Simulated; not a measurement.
Sb started on a Ga site next to Ga started in the widest void in zincblende GaSb, 65 atoms, charge −1

The calculation used DFT, PBEsol, PAW, plane waves.

Command:

```sh
dft run in.yaml --threads 8 --pin off --max-ram 118750MiB --runs-dir r --events-out ev --progress --plain --backend cuda --devices 0, --max-vram 170GiB
```

The input less its lattice and atoms (starting moments on atoms near the defect: 2 μB in all):

```yaml
crystal:
  symmetry: { detect: false }
kpoints:
  mp_grid: { grid: [1, 1, 1], shift: [0.25, 0.25, 0.25] }
hamiltonian:
  xc: pbesol
total_charge: -1
magnetization:
  spin_polarized: true
scf:
  occupations: { method: fermi_dirac, width: 0.01 }
relax:
  f_tol: 0.03
  max_steps: 80
  escape_saddle: false
  adjacent_minimum: "off"
output:
  forces: true
  eigenvalues: true
  populations: true
  charged_corrections: { epsilon: 15.7 }
```

Start:

```xyz
65
Lattice="12.2268 0.0000 0.0000 0.0000 12.2268 0.0000 0.0000 0.0000 12.2268" Properties=species:S:1:pos:R:3 pbc="T T T"
Ga    0.0178    0.0090    0.0013
Ga   12.1987    0.0417    6.1208
Ga   12.2034    6.0936    0.0081
Ga    0.0076    6.0989    6.0826
Ga    6.1139   12.2113    0.0259
Ga    6.0606    0.0040    6.0849
Ga    6.1203    6.1142    0.0214
Ga    3.0511    3.0733   12.2205
Ga    3.0408    3.0607    6.1055
Ga    3.0699    9.1885    0.0026
Ga    3.0530    9.1568    6.1225
Ga    9.1652    3.0836    0.0108
Ga    9.1568    3.0891    6.1285
Ga    9.1903    9.1444   12.1862
Ga    9.1758    9.1510    6.1481
Ga    3.0500    0.0015    3.0250
Ga    3.0324    0.0235    9.1644
Ga    3.0298    6.1255    3.0428
Ga    3.0314    6.1024    9.1520
Ga    9.1704    0.0290    3.0241
Ga    9.1775    0.0305    9.2265
Ga    9.1509    6.0979    3.0473
Ga    9.1525    6.1215    9.1770
Ga    0.0179    3.0893    3.0680
Ga    0.0184    3.0580    9.1635
Ga    0.0247    9.1555    3.0699
Ga   12.2161    9.1746    9.1679
Ga    6.1135    3.0608    3.0353
Ga    6.1348    3.0588    9.1713
Ga    6.1236    9.1604    3.0572
Ga    6.0866    9.1816    9.1795
Ga    4.5922    4.5894    4.5926
Sb    6.1169    6.1044    6.0736
Sb    1.4980    1.4869    1.5422
Sb    1.5470    1.5182    7.6544
Sb    1.5253    7.6178    1.5168
Sb    1.5347    7.6341    7.6532
Sb    7.6485    1.5574    1.5219
Sb    7.6260    1.5201    7.6365
Sb    7.6537    7.6553    1.4783
Sb    7.6390    7.6002    7.6102
Sb    4.5958    4.5919    1.5045
Sb    4.5953    4.5914    7.6390
Sb    4.5718   10.7040    1.5225
Sb    4.5801   10.7077    7.6448
Sb   10.6801    4.5937    1.5180
Sb   10.7198    4.5391    7.6245
Sb   10.6870   10.7426    1.5241
Sb   10.7265   10.7336    7.6455
Sb    4.5621    1.5122    4.5874
Sb    4.5815    1.5077   10.6891
Sb    4.6029    7.6421    4.5819
Sb    4.5902    7.6273   10.6957
Sb   10.7047    1.5019    4.5761
Sb   10.6879    1.5323   10.7278
Sb   10.6965    7.6449    4.5924
Sb   10.6951    7.6614   10.7515
Sb    1.5804    4.5759    4.5921
Sb    1.4954    4.6047   10.6705
Sb    1.5045   10.7267    4.5959
Sb    1.5679   10.7080   10.7269
Sb    7.6428    4.6050    4.6023
Sb    7.6445    4.5826   10.6966
Sb    7.6181   10.6820    4.6042
Sb    7.6619   10.7050   10.6849
```

Steps:

```tsv
step	energy less the first (eV)	largest force component (eV/Å)
start	0.000	2.444
1	-1.876	0.732
2	-2.296	0.169
3	-2.371	0.098
4	-2.392	0.013
```

A structure on the way, about -2.30 eV from the start:

```xyz
65
Lattice="12.2268 0.0000 0.0000 0.0000 12.2268 0.0000 0.0000 0.0000 12.2268" Properties=species:S:1:pos:R:3 pbc="T T T"
Ga   12.2057   12.2074   12.2167
Ga   12.1832   12.1846    6.0888
Ga   12.1870    6.1008   12.1890
Ga   12.1536    6.1515    6.1442
Ga    6.0897   12.1928   12.1890
Ga    6.1436   12.1528    6.1380
Ga    6.1380    6.1480   12.1594
Ga    3.0352    3.0312   12.2038
Ga    2.9767    2.9624    6.2182
Ga    3.0389    9.2000   12.1999
Ga    2.9708    9.2650    6.1599
Ga    9.1961    3.0370   12.1997
Ga    9.2607    2.9678    6.1629
Ga    9.1796    9.1891   12.2089
Ga    9.2152    9.2185    6.0672
Ga    3.0222   12.2040    3.0336
Ga    3.0386   12.2019    9.2011
Ga    2.9675    6.2226    2.9563
Ga    2.9634    6.1665    9.2586
Ga    9.1968   12.1978    3.0373
Ga    9.1687   12.2141    9.1719
Ga    9.2667    6.1729    2.9692
Ga    9.2107    6.0690    9.2064
Ga   12.2080    3.0261    3.0397
Ga   12.2007    3.0359    9.1953
Ga   12.2029    9.2061    3.0418
Ga   12.2131    9.1855    9.1756
Ga    6.2177    2.9650    2.9703
Ga    6.1541    2.9647    9.2578
Ga    6.1645    9.2657    2.9778
Ga    6.0657    9.2137    9.2090
Ga    4.5385    4.5410    4.5258
Sb    6.1345    6.1257    6.1220
Sb    1.5286    1.5341    1.5205
Sb    1.4343    1.4373    7.7094
Sb    1.4333    7.7293    1.4367
Sb    1.5159    7.6638    7.6525
Sb    7.7149    1.4352    1.4396
Sb    7.6498    1.5219    7.6519
Sb    7.6578    7.6621    1.5235
Sb    7.7755    7.7891    7.7777
Sb    4.6192    4.6198    1.4732
Sb    4.4323    4.4430    7.9499
Sb    4.5791   10.7246    1.5021
Sb    4.5784   10.7244    7.6733
Sb   10.7282    4.5768    1.5025
Sb   10.7202    4.5887    7.6755
Sb   10.7093   10.7014    1.5174
Sb   10.6927   10.7026    7.6624
Sb    4.6213    1.4699    4.6174
Sb    4.5748    1.4992   10.7278
Sb    4.4360    7.9488    4.4377
Sb    4.5771    7.6790   10.7176
Sb   10.7184    1.5006    4.5754
Sb   10.7078    1.5107   10.7039
Sb   10.7226    7.6831    4.5799
Sb   10.6977    7.6588   10.6873
Sb    1.4708    4.6291    4.6246
Sb    1.4993    4.5754   10.7304
Sb    1.4974   10.7246    4.5786
Sb    1.5063   10.7078   10.7038
Sb    7.9550    4.4419    4.4303
Sb    7.6707    4.5859   10.7197
Sb    7.6827   10.7261    4.5811
Sb    7.6481   10.7038   10.7015
```

End:

```
Ga Sb
1.0
    12.22679    0.00000    0.00000
     0.00000   12.22679    0.00000
     0.00000    0.00000   12.22679
Ga Sb
32 33
Direct
  0.99941 0.99977 0.99955
  0.99670 0.99698 0.49608
  0.99672 0.49632 0.99689
  0.99719 0.50166 0.50146
  0.49597 0.99713 0.99694
  0.50137 0.99738 0.50138
  0.50139 0.50174 0.99725
  0.24925 0.24951 0.99974
  0.24294 0.24302 0.50572
  0.24852 0.75129 0.99918
  0.24550 0.75579 0.50295
  0.75094 0.24874 0.99915
  0.75560 0.24566 0.50290
  0.74978 0.75006 0.99915
  0.75301 0.75313 0.49692
  0.24913 0.00018 0.24914
  0.24834 0.99945 0.75089
  0.24263 0.50588 0.24254
  0.24513 0.50328 0.75574
  0.75091 0.99940 0.24835
  0.74951 0.99960 0.74972
  0.75565 0.50334 0.24520
  0.75278 0.49709 0.75283
  0.99994 0.24945 0.24931
  0.99915 0.24865 0.75090
  0.99925 0.75124 0.24857
  0.99927 0.75000 0.74980
  0.50575 0.24310 0.24296
  0.50294 0.24562 0.75562
  0.50310 0.75583 0.24548
  0.49688 0.75310 0.75289
  0.36941 0.36980 0.36926
  0.50179 0.50206 0.50204
  0.12540 0.12576 0.12532
  0.11847 0.11875 0.62779
  0.11845 0.62826 0.11843
  0.12529 0.62649 0.62615
  0.62788 0.11883 0.11854
  0.62609 0.12563 0.62604
  0.62622 0.62654 0.12517
  0.63738 0.63759 0.63731
  0.37710 0.37726 0.12198
  0.36258 0.36298 0.64591
  0.37429 0.87616 0.12464
  0.37528 0.87735 0.62712
  0.87594 0.37444 0.12455
  0.87710 0.37550 0.62709
  0.87552 0.87567 0.12452
  0.87540 0.87577 0.62561
  0.37708 0.12221 0.37702
  0.37423 0.12469 0.87589
  0.36273 0.64575 0.36260
  0.37524 0.62730 0.87709
  0.87590 0.12466 0.37422
  0.87543 0.12470 0.87544
  0.87715 0.62729 0.37525
  0.87543 0.62564 0.87542
  0.12204 0.37732 0.37713
  0.12434 0.37449 0.87597
  0.12456 0.87622 0.37431
  0.12444 0.87579 0.87555
  0.64569 0.36320 0.36275
  0.62700 0.37555 0.87712
  0.62717 0.87737 0.37535
  0.62534 0.87577 0.87552
```

The run converged.

Time: 9.7 s of wall time on one NVIDIA GB200 with 8 processor threads, on a host shared with other runs; peak host memory 2.4 GiB.

(1) How much energy did the relaxation gain, and which atom moved most?

The moment started at 2 μB and ended at 0.0 μB; no other spin state is shown. The program warned that the state may not be the lowest. The one k point has no symmetry partners, which can distort the end along one axis.

Results:

(1) 2.39 eV in 4 steps, from a start with small random displacements (neighbours that lie too close to an added atom are first pushed off); atom 62 (Sb) moved 0.34 Å, the median atom 0.05 Å (drift of the whole cell removed).
